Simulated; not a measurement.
Zincblende HgS was relaxed with r2SCAN, strained in 3 ways (changes of length per length), its atoms relaxed again with r2SCAN, and run with PBE. Spin-unpolarised throughout; all numbers are computed.

Epitaxial -1.81 % in the plane normal to [111], free normal strain +1.77 %. Input:
```yaml
crystal:
  lattice:
    - [0.0707438805, 2.9822603114, 2.9822603114]
    - [2.9822603114, 0.0707438805, 2.9822603114]
    - [2.9822603114, 2.9822603114, 0.0707438805]
  atoms:
    - { symbol: Hg, position: [0.0035364807, 0.0035364807, 0.0035364807] }
    - { symbol: S, position: [0.2464635193, 0.2464635193, 0.2464635193] }
kpoints:
  mp_grid: { grid: [8, 8, 8] }
  band_path:
    path:
      - [0.0, 0.0, 0.0]
      - [-0.5, -0.5, 0.0]
      - [-0.375, -0.375, 0.25]
      - [-0.375, 0.0, 0.375]
      - [0.0, 0.0, 0.5]
      - [-0.5, -0.25, 0.25]
      - [-0.023112, -0.023112, -0.023112]
    npoints: 1
hamiltonian:
  xc: pbe
scf:
  occupations: { method: fermi_dirac, width: 0.02 }
  n_extra_bands: 4
output:
  forces: true
  stress: true
  eigenvalues: true
  write_density: true
  write_potential: true
  elf: true
  volumetric_format: npy
```

Main results, then levels in eV from the Fermi energy at the points of the path (names of the unstrained zone, bands numbered from 0):
```
Crystal: 2 atoms, lattice volume = 51.161 Å³
Basis set: ecut = 420 eV, 977 PW (Γ)
Symmetry: 6 space group operations
Space group: R3m (ITA 160)
k-points: 65 of 512 (time reversal used)
Free energy (F): -14715.782291 eV
Fermi energy:    8.009735 eV
--- Forces (eV/Å), atoms counted from 1 ---
  atom   1  Hg    -0.00479    -0.00479    -0.00479
  atom   2  S       0.00479      0.00479      0.00479
--- Stress (GPa, compression-positive) ---
        2.748420      -0.483579      -0.483579
       -0.483579       2.748420      -0.483579
       -0.483579      -0.483579       2.748420
  P = ⅓ Tr σ = 2.7484 GPa (27.484 kbar)
```
```tsv
point	band_8	band_9	band_10	band_11	band_12	band_13	band_14	band_15
Γ	-6.120	-6.120	-0.511	-0.099	-0.001	-0.001	5.774	6.165
X	-5.966	-5.714	-4.771	-2.341	-2.175	3.040	3.579	8.408
U	-6.038	-5.531	-5.014	-2.853	-1.755	3.403	4.615	8.052
K	-6.048	-5.484	-4.990	-2.727	-1.905	3.128	4.788	8.042
L	-6.022	-5.703	-5.309	-1.088	-0.851	1.473	6.593	6.694
W	-6.179	-5.392	-5.041	-2.732	-2.256	3.719	5.285	6.713
(-0.023,-0.023,-0.023)	-6.120	-6.120	-0.612	-0.006	-0.006	-0.006	5.760	6.173
```

With PBE the bands overlap by 0.01 eV (counted from 1, band 13 peaks at Γ and band 14 bottoms out at Γ–L (0.05 of the way from Γ)): no gap. At this geometry PBE finds +2.75 GPa, compression counted positive: its own equilibrium volume is larger.

Uniaxial +4.76 % along z, other directions held. These blocks change:
```yaml
crystal:
  lattice:
    - [0.0, 2.965186303, 3.106329171]
    - [2.965186303, 0.0, 3.106329171]
    - [2.965186303, 2.965186303, 0.0]
  atoms:
    - { symbol: Hg, position: [0.0, 0.0, 0.0] }
    - { symbol: S, position: [0.25, 0.25, 0.25] }
kpoints:
  mp_grid: { grid: [8, 8, 8] }
  band_path:
    path:
      - [0.0, 0.0, 0.0]
      - [-0.5, -0.5, 0.0]
      - [-0.375, -0.375, 0.25]
      - [-0.375, 0.0, 0.375]
      - [0.0, 0.0, 0.5]
      - [-0.5, -0.25, 0.25]
      - [-0.026042, -0.026042, 0.0]
    npoints: 1
output:
  forces: true
  stress: true
  eigenvalues: true
```

```
Crystal: 2 atoms, lattice volume = 54.624 Å³
Basis set: ecut = 420 eV, 1055 PW (Γ)
Symmetry: 8 space group operations
Space group: I-4m2 (ITA 119)
k-points: 59 of 512 (time reversal used)
Free energy (F): -14715.803795 eV
Fermi energy:    7.010001 eV
--- Forces (eV/Å), atoms counted from 1 ---
  atom   1  Hg      0.00000      0.00000      0.00000
  atom   2  S       0.00000      0.00000      0.00000
--- Stress (GPa, compression-positive) ---
       -0.515706       0.000000       0.000000
        0.000000      -0.515706       0.000000
        0.000000       0.000000      -1.370569
  P = ⅓ Tr σ = -0.8007 GPa (-8.007 kbar)
```
```tsv
point	band_8	band_9	band_10	band_11	band_12	band_13	band_14	band_15
Γ	-5.907	-5.865	-0.604	-0.145	-0.001	-0.001	6.090	6.095
X	-5.760	-5.590	-4.670	-1.921	-1.921	3.253	3.676	8.122
U	-5.824	-5.390	-4.780	-2.515	-1.549	3.285	4.828	7.823
K	-5.827	-5.342	-4.631	-2.494	-1.684	3.072	4.672	7.934
L	-5.829	-5.553	-4.943	-0.939	-0.789	1.507	6.551	6.768
W	-5.916	-5.282	-4.773	-2.419	-2.033	3.565	5.366	6.808
(-0.026,-0.026,0)	-5.908	-5.864	-0.728	-0.018	-0.016	-0.016	6.046	6.114
```

With PBE the bands overlap by 0.02 eV (counted from 1, band 13 peaks at Γ and band 14 bottoms out at Γ–X (0.05 of the way from Γ)): no gap. With the atoms held, the mean pressure is -0.80 GPa (compression positive).

Task: Biaxial -1.62 % in x and y, z held gives these blocks instead:
```yaml
crystal:
  lattice:
    - [0.0, 2.9171502849, 2.965186303]
    - [2.9171502849, 0.0, 2.965186303]
    - [2.9171502849, 2.9171502849, 0.0]
  atoms:
    - { symbol: Hg, position: [0.0, 0.0, 0.0] }
    - { symbol: S, position: [0.25, 0.25, 0.25] }
kpoints:
  mp_grid: { grid: [8, 8, 8] }
  band_path:
    path:
      - [0.0, 0.0, 0.0]
      - [-0.5, -0.5, 0.0]
      - [-0.375, -0.375, 0.25]
      - [-0.375, 0.0, 0.375]
      - [0.0, 0.0, 0.5]
      - [-0.5, -0.25, 0.25]
      - [-0.013672, -0.013672, 0.0]
    npoints: 1
output:
  forces: true
  stress: true
  eigenvalues: true
```
What comes out?

Result:
```
Crystal: 2 atoms, lattice volume = 50.466 Å³
Basis set: ecut = 420 eV, 949 PW (Γ)
Symmetry: 8 space group operations
Space group: I-4m2 (ITA 119)
k-points: 59 of 512 (time reversal used)
Free energy (F): -14715.773506 eV
Fermi energy:    8.230357 eV
--- Forces (eV/Å), atoms counted from 1 ---
  atom   1  Hg      0.00000      0.00000      0.00000
  atom   2  S       0.00000      0.00000      0.00000
--- Stress (GPa, compression-positive) ---
        3.799596       0.000000       0.000000
        0.000000       3.799596       0.000000
        0.000000       0.000000       3.601557
  P = ⅓ Tr σ = 3.7336 GPa (37.336 kbar)
```
```tsv
point	band_8	band_9	band_10	band_11	band_12	band_13	band_14	band_15
Γ	-6.184	-6.165	-0.473	-0.055	-0.003	-0.003	5.990	5.998
X	-6.017	-5.775	-4.904	-2.286	-2.286	3.286	3.472	8.386
U	-6.097	-5.556	-5.121	-2.867	-1.847	3.368	4.735	8.042
K	-6.098	-5.535	-5.066	-2.855	-1.899	3.279	4.677	8.110
L	-6.103	-5.773	-5.480	-1.011	-0.956	1.584	6.669	6.786
W	-6.235	-5.414	-5.153	-2.810	-2.306	3.805	5.303	6.793
(-0.014,-0.014,0)	-6.184	-6.164	-0.519	-0.008	-0.008	-0.008	5.976	6.003
```
With PBE the bands overlap by 0.01 eV (counted from 1, band 13 peaks at Γ and band 14 bottoms out at Γ–X (0.03 of the way from Γ)): no gap. At this geometry PBE finds +3.73 GPa, compression counted positive: its own equilibrium volume is larger.

No spin-orbit coupling is included; it can move band edges with weight on the heavy atoms by tenths of an eV.

Gaps or overlaps of about a tenth of an eV are at the limit of these meshes: between the points read a gap can be smaller or closed.

Timing: 3 timed runs behind this (PBE single point; inputs of 2 atoms) needed 1.3 to 1.5 s of wall time each, on 4 threads (processor not recorded). Launch command: `dft run input.yaml --threads 4 --pin off --max-ram 3686MiB --backend cpu --events-out ev --progress --plain --runs-dir out`. The program was a development build.
